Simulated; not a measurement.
Method: DFT PBE, scalar-relativistic, plane waves, PAW. Settings: cutoff 420 eV, Γ-centred meshes spaced at most about 0.3 Å⁻¹, and about 0.25 Å⁻¹ or finer for metals (2π included), Gaussian smearing. No spin polarisation.

All energies are static (0 K, no zero-point motion).

Question: Which of these relaxed structures of Si3B2C2 is the lowest in energy?
1.

```
CELL_PARAMETERS angstrom
-2.42861 2.69541 2.81749
2.42861 -2.69541 2.81749
2.42861 2.69541 -2.81749
ATOMIC_POSITIONS crystal
Si 0.00000 0.74607 0.74607
Si 0.00000 0.25393 0.25393
Si 0.50000 0.50000 0.00000
B 0.69176 0.19176 0.50000
B 0.30824 0.80824 0.50000
C 0.27459 0.00000 0.27459
C 0.72542 0.00000 0.72542
```

2.

```
CELL_PARAMETERS angstrom
-1.56342 1.56342 15.09829
1.56342 -1.56342 15.09829
1.56342 1.56342 -15.09829
ATOMIC_POSITIONS crystal
Si 0.14420 0.14420 0.00000
Si 0.25000 0.75000 0.50000
Si 0.85579 0.85579 0.00000
Si 0.42793 0.42793 0.00000
Si 0.57207 0.57207 0.00000
Si 0.00000 0.00000 0.00000
B 0.68846 0.18846 0.50000
B 0.70591 0.70591 0.00000
B 0.81154 0.31154 0.50000
B 0.29409 0.29409 0.00000
C 0.39208 0.89208 0.50000
C 0.53602 0.03602 0.50000
C 0.96398 0.46398 0.50000
C 0.10792 0.60792 0.50000
```

3.

```
CELL_PARAMETERS angstrom
-1.39035 1.86769 7.74711
1.39035 -1.86769 7.74711
1.39035 1.86769 -7.74711
ATOMIC_POSITIONS crystal
Si 0.72192 0.72192 0.00000
Si 0.27808 0.27808 0.00000
Si 0.00000 0.50000 0.50000
B 0.44477 0.94477 0.50000
B 0.55523 0.05523 0.50000
C 0.39913 0.39913 0.00000
C 0.60087 0.60087 0.00000
```

Answer: 2. The next of these, cell 3, lies 0.37 eV/atom higher. Forms: cell 2 I-4m2; cell 3 Immm; cell 1 Immm. Counting B or Si atoms around C (for each partner element, those within 1.25 times its shortest distance or 1.15 times the sum of covalent radii, where it is the nearest in units of that sum or under 1.3): cell 2 has C 4; cell 3 has C 3; cell 1 has C 4. Cell 2 holds B–B chains (shortest 1.65 Å); cell 3 holds Si–Si nets (shortest 2.49 Å) and B–B pairs (shortest 1.71 Å); cell 1 holds Si–Si chains (shortest 2.39 Å). All come from invented guesses. Even the lowest of the cells shown lies +0.06 eV/atom against the elements.

Cells relaxed within their symmetry can be saddle points. Some structure types and database cells were kept out of the candidates from the start, so a known form may be missing.
